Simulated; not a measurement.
These are results of DFT PBE, scalar-relativistic, plane waves, PAW, not measurements. All cells share a 420 eV cutoff and Γ-centred k meshes spaced at most about 0.3 Å⁻¹ (about 0.25 or finer for metals, 2π included). Collinear spin in cells that started with moments and kept them past the coarse steps, no spin elsewhere.

Temperature and zero-point effects are left out.

Compare these two cells of ZrNbTe3, each relaxed at this level.

A. (site moments Zr 0.2; Nb 1.7 μB) Space group P4mm (No. 99), tetragonal, a = 5.175 Å, c = 7.293 Å. Around Zr lie 1 Te at 2.61 Å, 4 Te at 2.86 Å and 4 Nb at 3.66 Å; Nb is surrounded by 4 Te at 2.90 Å and 4 Zr at 3.66 Å; around Te on a site of symmetry 4mm lies 1 Zr at 2.61 Å; Te on a site of symmetry 2mm is surrounded by 2 Zr at 2.86 Å and 2 Nb at 2.90 Å.

B. (site moments Zr 0.1; Nb 3.2; Te -0.2 (×3) μB) Space group Pm-3m (No. 221), cubic, a = 5.538 Å. Around Zr lie 6 Te at 2.77 Å; Nb is surrounded by 12 Te at 3.92 Å; Te is surrounded by 2 Zr at 2.77 Å, 4 Nb at 3.92 Å and 8 Te at 3.92 Å.

Question: Which form is favoured at zero pressure, and by what margin per atom?

Answer: A is lower, by 0.56 eV/atom. A has space group P4mm (No. 99), 39.1 Å³/atom and no gap on its mesh; B has the cubic perovskite type, space group Pm-3m (No. 221), 34.0 Å³/atom and no gap. Counting Te atoms around Nb and Zr (those within 1.25 times the shortest such distance or 1.15 times the sum of covalent radii; a plus sign parts nearer from farther groups; the shortest distance is added where it is long for a bond), A has Zr 1+4, Nb 4 and B has Zr 6, Nb 12 from 3.9 Å. Both come from invented guesses.

Weakly bound directions are ill-defined at this level, which has no dispersion term (P4mm), and this can change margins and order among such cells. These runs have no spin–orbit coupling, which can matter for Te. Another magnetic order may lie lower. Cells relaxed within their symmetry can be saddle points.

Run times: of two of the runs behind this (PBE cell relaxation; inputs of 5 atoms), the shorter took 58 s of wall time and the longer 2.2 min, on one thread of AMD EPYC 9R45 (Zen 5). Launch command: `dft run input.yaml --threads 1 --pin off --max-ram 2560MiB --backend cpu --events-out ev --progress --plain --runs-dir out`. The hosts were shared with other jobs. The program was a development build.
